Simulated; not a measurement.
All numbers below come from DFT PBE, scalar-relativistic, plane waves, PAW. All cells share a 420 eV cutoff and Γ-centred k meshes spaced at most about 0.3 Å⁻¹ (about 0.25 or finer for metals, 2π included). No spin polarisation.

These are static total energies at zero pressure.

Question: Order these relaxed structures of AlB2N3 by energy, lowest first, with the energy over the lowest of them.
1. Space group P-1 (No. 2), triclinic, a = 4.666 Å, b = 4.666 Å, c = 7.037 Å, α = 92.8°, β = 90.6°, γ = 119.8°. Al is surrounded by 3 N at 1.82–1.88 Å and 1 N at 2.08 Å; around B on its first site lie 3 N at 1.45–1.52 Å; around B on its second site lie 3 N at 1.45–1.52 Å; N on its first site has 2 B at 1.45 Å and 1 Al at 1.82 Å; 2 more sites not described.
2. Space group Cmcm (No. 63), orthorhombic, a = 8.150 Å, b = 4.706 Å, c = 6.767 Å. Around Al lie 3 N at 1.79–1.80 Å; B is surrounded by 3 N at 1.46–1.48 Å; N on a site of symmetry m is surrounded by 2 B at 1.46 Å and 1 Al at 1.79 Å; N on a site of symmetry m2m is surrounded by 2 B at 1.48 Å and 1 Al at 1.80 Å.
3. Space group Cm (No. 8), monoclinic, a = 4.641 Å, b = 7.935 Å, c = 3.237 Å, β = 113.2°. Al has 4 N at 1.84–1.99 Å; around B lie 3 N at 1.44–1.52 Å; N on a site of symmetry 1 is surrounded by 2 B at 1.44–1.45 Å and 1 Al at 1.84 Å; around N on a site of symmetry m lie 2 B at 1.52 Å and 2 Al at 1.93–1.99 Å.
4. Space group P-6m2 (No. 187), hexagonal, a = 2.712 Å, c = 26.944 Å. Al has 3 N at 1.65 Å; around B on a site of symmetry -6m2 lie 3 N at 1.57 Å; around B on a site of symmetry 3m lie 3 N at 1.57 Å; N on a site of symmetry 3m has 3 Al at 1.65 Å; 4 more sites not described.

Answer: 3 (0 meV/atom), 1 (29 meV/atom), 2 (79 meV/atom), 4 (609 meV/atom). Counting N atoms around Al and B (those within 1.25 times the shortest such distance or 1.15 times the sum of covalent radii; a plus sign parts nearer from farther groups): cell 3 has Al 4, B 3; cell 1 has Al 3+1, B 3; cell 2 has Al 3, B 3; cell 4 has Al 3, B 3. Origin: cell 1, invented, then shaken at random and relaxed again; cell 2, cell 3 and cell 4, invented. Shaken at random and relaxed again, cell 2 falls into cell 1, 50 meV/atom lower, so it is a saddle point or a shallow minimum. Shaken at random and relaxed again, cell 3 came back.

The k mesh leaves some 4 meV/atom of noise in the energy of each metallic cell. No dispersion correction is applied, so the spacing and binding between layers, chains or molecules are poorly described (P-1, Cmcm, P-6m2), and this can change margins and order among such cells. Cells without such a test can be saddle points. Some types were kept out of the candidates beforehand, so the set may lack a known form.
